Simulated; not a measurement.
The elements of this relaxed trial crystal are hidden behind letters.

```
lattice vectors (Å)
   4.0444    2.3350    6.6025
  -4.0444    2.3350    6.6025
   0.0000   -4.6701    6.6025
fractional positions
X 0.9391 0.9391 0.9391
X 0.0609 0.0609 0.0609
Z 0.9377 0.4374 0.4374
Z 0.0609 0.0609 0.5674
Z 0.5626 0.5626 0.5626
Z 0.4374 0.9377 0.4374
Z 0.4374 0.4374 0.9377
Z 0.5674 0.0609 0.0609
Z 0.0609 0.5674 0.0609
Z 0.0623 0.5626 0.5626
Z 0.9391 0.4326 0.9391
Z 0.4374 0.4374 0.4374
Z 0.5626 0.5626 0.0623
Z 0.9391 0.9391 0.4326
Z 0.5626 0.0623 0.5626
Z 0.4326 0.9391 0.9391
```

The calculation used DFT PBE, scalar-relativistic, plane waves, PAW. The final run on the 16-atom cell used 420 eV, a Γ-centred 6×6×6 mesh, 0.10 eV smearing and no spin polarisation.

```
Space group                               : R-3m (No. 166)
Conventional cell                         : a = 8.089 Å, c = 19.807 Å
Volume per atom                           : 23.38 Å³
Density                                   : 4.76 g/cm³
Energy over the elements                  : +0.01 eV/atom
Gap on the 6×6×6 mesh of the 16-atom cell : 0 eV (the bands meet within 0.015 eV)
```

Energies are uncorrected and count from the elements' standard states at the same level.

Problem. X is a p-block element of period 3 and Z is a p-block element of period 4. Which elements are they?

Solution. X = Si, Z = Ge, so the formula is SiGe7. Density times volume gives a mean mass of 4.76 × 23.38/1.6605 = 67.0 u per atom, and this set has 67.1 u. Around Si lie 1 Si at 2.41 Å and 3 Ge at 2.45 Å; around Ge on a site of symmetry m lie 4 Ge at 2.48–2.49 Å; Ge on a second site of symmetry m has 1 Si at 2.45 Å and 3 Ge at 2.49–2.50 Å; 1 more site not described. Other sets within the hints have nearly the same mass, so mass alone doesn't settle it; this one was computed.

The zero gap may come from the functional, which often closes small gaps. A structure relaxed within its symmetry needn't be a true minimum.

Of two of the runs behind this (PBE cell relaxation; inputs of 16 atoms), the shorter needed 75 s of wall time and the longer 5.9 min, on one thread of Intel Xeon Platinum 8259CL (Skylake/Cascade Lake). Launch command: `dft run input.yaml --threads 1 --pin off --max-ram 2560MiB --backend cpu --events-out ev --progress --plain --runs-dir out`. The hosts were shared, and the program was a development build.
